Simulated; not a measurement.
Input, command and steps of a relaxation.

```yaml
crystal:
  lattice:
    - [3.2101198339, 0.0, 0.0]
    - [-1.6050599169, 2.7800453253, 0.0]
    - [0.0, 0.0, 4.5523454583]
  atoms:
    - { symbol: Mo, position: [0.0, 0.0, 0.0] }
    - { symbol: "N", position: [0.3333333333, 0.6666666667, 0.25] }
    - { symbol: Mo, position: [0.0, 0.0, 0.5] }
    - { symbol: "N", position: [0.6666666667, 0.3333333333, 0.75] }
basis:
  ecutwfc: 420
kpoints:
  mp_grid: { grid: [15, 15, 9] }
hamiltonian:
  xc: pbe
scf:
  occupations: { method: gaussian, width: 0.1 }
output:
  forces: true
  stress: true
  eigenvalues: true
  populations: true
relax:
  adjacent_minimum: "off"
  f_tol: 0.01
  max_steps: 45
  cell: { stress_tol: 0.05 }
```

```bash
dft run input.yaml --threads 2 --pin off --max-ram 4096MiB --backend cpu --events-out ev --progress --plain --runs-dir out
```

These are results of DFT PBE, scalar-relativistic, plane waves, PAW, not measurements.

Of 15 frames 10 are shown, positions in Å and forces in eV/Å; the SCF threshold varies from step to step. Steps run on the plane waves of an earlier cell, with a Pulay correction in the pressure. The basis is chosen afresh for the last frame, the zero of the energies, and can be on the way; energy and pressure step there, also at an unchanged geometry. Here that happened at step 10 (-31 meV/atom, 3.0 GPa); the frames before carry an error of that size.

```xyz
4
Lattice="3.2101 0.0000 0.0000 -1.6051 2.7800 0.0000 0.0000 0.0000 4.5523" Properties=species:S:1:pos:R:3:forces:R:3 pbc="T T T" step=1 free_energy_over_end_meV_per_atom=782.76 pressure_GPa=31.58
Mo    0.0000    0.0000    0.0000    0.0000    0.0000    0.0000
N     0.0000    1.8534    1.1381    0.0000    0.0000    0.0000
Mo    0.0000    0.0000    2.2762    0.0000    0.0000    0.0000
N     1.6051    0.9267    3.4143    0.0000    0.0000    0.0000
4
Lattice="3.1549 0.0000 0.0000 -1.5774 2.7322 0.0000 0.0000 0.0000 5.0002" Properties=species:S:1:pos:R:3:forces:R:3 pbc="T T T" step=3 free_energy_over_end_meV_per_atom=458.49 pressure_GPa=-3.40
Mo    0.0000    0.0000    0.0000    0.0000    0.0000    0.0000
N     0.0000    1.8215    1.2500    0.0000    0.0000    0.0000
Mo    0.0000    0.0000    2.5001    0.0000    0.0000    0.0000
N     1.5774    0.9107    3.7501    0.0000    0.0000    0.0000
4
Lattice="3.0667 0.0000 0.0000 -1.5333 2.6558 0.0000 0.0000 0.0000 5.2189" Properties=species:S:1:pos:R:3:forces:R:3 pbc="T T T" step=4 free_energy_over_end_meV_per_atom=243.54 pressure_GPa=-7.47
Mo    0.0000    0.0000    0.0000    0.0000    0.0000    0.0000
N     0.0000    1.7705    1.3047    0.0000    0.0000    0.0000
Mo    0.0000    0.0000    2.6094    0.0000    0.0000    0.0000
N     1.5333    0.8853    3.9141    0.0000    0.0000    0.0000
4
Lattice="2.8511 0.0000 0.0000 -1.4256 2.4691 0.0000 0.0000 0.0000 5.6126" Properties=species:S:1:pos:R:3:forces:R:3 pbc="T T T" step=6 free_energy_over_end_meV_per_atom=35.76 pressure_GPa=4.36
Mo    0.0000    0.0000    0.0000    0.0000    0.0000    0.0000
N     0.0000    1.6461    1.4032    0.0000    0.0000    0.0000
Mo    0.0000    0.0000    2.8063    0.0000    0.0000    0.0000
N     1.4256    0.8230    4.2095    0.0000    0.0000    0.0000
4
Lattice="2.8677 0.0000 0.0000 -1.4338 2.4835 0.0000 0.0000 0.0000 5.6122" Properties=species:S:1:pos:R:3:forces:R:3 pbc="T T T" step=7 free_energy_over_end_meV_per_atom=34.43 pressure_GPa=0.33
Mo    0.0000    0.0000    0.0000    0.0000    0.0000    0.0000
N     0.0000    1.6557    1.4031    0.0000    0.0000    0.0000
Mo    0.0000    0.0000    2.8061    0.0000    0.0000    0.0000
N     1.4338    0.8278    4.2092    0.0000    0.0000    0.0000
4
Lattice="2.8670 0.0000 0.0000 -1.4335 2.4829 0.0000 0.0000 0.0000 5.6183" Properties=species:S:1:pos:R:3:forces:R:3 pbc="T T T" step=9 free_energy_over_end_meV_per_atom=34.42 pressure_GPa=0.00
Mo    0.0000    0.0000    0.0000    0.0000    0.0000    0.0000
N     0.0000    1.6552    1.4046    0.0000    0.0000    0.0000
Mo    0.0000    0.0000    2.8091    0.0000    0.0000    0.0000
N     1.4335    0.8276    4.2137    0.0000    0.0000    0.0000
4
Lattice="2.8670 0.0000 0.0000 -1.4335 2.4829 0.0000 0.0000 0.0000 5.6183" Properties=species:S:1:pos:R:3:forces:R:3 pbc="T T T" step=10 free_energy_over_end_meV_per_atom=3.43 pressure_GPa=3.02
Mo    0.0000    0.0000    0.0000    0.0000    0.0000    0.0000
N     0.0000    1.6552    1.4046    0.0000    0.0000    0.0000
Mo    0.0000    0.0000    2.8091    0.0000    0.0000    0.0000
N     1.4335    0.8276    4.2137    0.0000    0.0000    0.0000
4
Lattice="2.8570 0.0000 0.0000 -1.4285 2.4742 0.0000 0.0000 0.0000 5.6921" Properties=species:S:1:pos:R:3:forces:R:3 pbc="T T T" step=12 free_energy_over_end_meV_per_atom=0.22 pressure_GPa=-0.01
Mo    0.0000    0.0000    0.0000    0.0000    0.0000    0.0000
N     0.0000    1.6495    1.4230    0.0000    0.0000    0.0000
Mo    0.0000    0.0000    2.8460    0.0000    0.0000    0.0000
N     1.4285    0.8247    4.2691    0.0000    0.0000    0.0000
4
Lattice="2.8570 0.0000 0.0000 -1.4285 2.4742 0.0000 0.0000 0.0000 5.6921" Properties=species:S:1:pos:R:3:forces:R:3 pbc="T T T" step=13 free_energy_over_end_meV_per_atom=0.00 pressure_GPa=0.02
Mo    0.0000    0.0000    0.0000    0.0000    0.0000    0.0000
N     0.0000    1.6495    1.4230    0.0000    0.0000    0.0000
Mo    0.0000    0.0000    2.8460    0.0000    0.0000    0.0000
N     1.4285    0.8247    4.2691    0.0000    0.0000    0.0000
4
Lattice="2.8569 0.0000 0.0000 -1.4285 2.4742 0.0000 0.0000 0.0000 5.6925" Properties=species:S:1:pos:R:3:forces:R:3 pbc="T T T" step=15 free_energy_over_end_meV_per_atom=0.00 pressure_GPa=0.00
Mo    0.0000    0.0000    0.0000    0.0000    0.0000    0.0000
N     0.0000    1.6494    1.4231    0.0000    0.0000    0.0000
Mo    0.0000    0.0000    2.8463    0.0000    0.0000    0.0000
N     1.4285    0.8247    4.2694    0.0000    0.0000    0.0000
```

Time: 26 s on 2 threads of Intel(R) Xeon(R) 6975P-C (Granite Rapids), with other jobs on the host, peak memory 0.47 GiB.